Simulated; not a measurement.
The elements of this relaxed trial crystal are hidden behind letters.

```
lattice vectors (Å)
  -2.9889    2.9889    2.4626
   2.9889   -2.9889    2.4626
   2.9889    2.9889   -2.4626
fractional positions
X 0.2500 0.2500 0.0000
X 0.7500 0.7500 0.0000
Z 0.1592 0.6592 0.8185
Z 0.8408 0.3408 0.1815
Z 0.6592 0.8408 0.5000
Z 0.3408 0.1592 0.5000
```

These are results of DFT PBE, scalar-relativistic, plane waves, PAW, not measurements. The final run on the 6-atom cell used 420 eV, a Γ-centred 8×8×8 mesh, 0.10 eV smearing and no spin polarisation.

```
Space group                              : I4/mcm (No. 140)
Conventional cell                        : a = 5.978 Å, c = 4.925 Å
Volume per atom                          : 14.67 Å³
Density                                  : 14.94 g/cm³
Energy over the elements                 : −0.14 eV/atom
Gap on the 8×8×8 mesh of the 6-atom cell : 0 eV (a metal)
```

Energies are uncorrected and count from the elements' standard states at the same level.

Question: X is a p-block element of period 3 and Z is a d-block element of period 6. Which elements are they?

Answer: X = Si, Z = W, so the formula is SiW2. Density times volume gives a mean mass of 14.94 × 14.67/1.6605 = 132.0 u per atom, and this set has 131.9 u. Among the elements that the hints allow, noble gases aside, only these give it. Si has 2 Si at 2.46 Å and 8 W at 2.56 Å; around W lie 4 Si at 2.56 Å, 1 W at 2.69 Å, 2 W at 2.90 Å and 8 W at 3.11–3.18 Å.

These runs have no spin–orbit coupling, which can matter for W. A structure relaxed within its symmetry needn't be a true minimum. Another cell of the same search, in P4/nmm, lies 24 meV/atom lower, so this cell isn't the stable form at this level.

Timing: 3 of the runs behind this (PBE cell relaxation; inputs of 6 atoms) took 17 to 76 s of wall time each, on one thread of Arm Neoverse V1. Launch command: `dft run input.yaml --threads 1 --pin off --max-ram 2560MiB --backend cpu --events-out ev --progress --plain --runs-dir out`. The hosts were shared with other jobs. The program was a development build.
